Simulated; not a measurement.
# NbW: equation of state with PBE

The system is NbW.

```
CELL_PARAMETERS angstrom
2.80065 0.00000 0.00000
-1.40033 2.42543 0.00000
0.00000 0.00000 3.99328
ATOMIC_POSITIONS crystal
Nb 0.33333 0.66667 0.00000
W 0.66667 0.33333 0.50000
```

The cell was built by a generator and needn't be a form met in nature.

```json
{
  "Program": "unnamed code",
  "Task": "equation of state",
  "Functional": "PBE",
  "Potentials or basis": "all-electron LAPW, scalar-relativistic",
  "Basis error allowed": "0.0005 eV/atom",
  "k mesh": "11 × 11 × 7",
  "Occupations": "fermi-dirac, width 0.05 eV",
  "Spin": "no spin polarisation"
}
```

- Equilibrium volume: outside the volumes run

Energy against volume, from the lowest point:
```csv
volume (Å³/atom),energy (meV/atom)
12.749,891.57
13.020,697.57
13.292,523.77
13.563,368.55
13.834,230.40
14.105,107.96
14.377,0.00
```

All runs of the series together: 14 min on 1 thread of Intel(R) Xeon(R) Processor @ 2.50GHz (Skylake/Cascade Lake), on a shared host.

Spin-orbit coupling is left out, which matters for the levels of W.
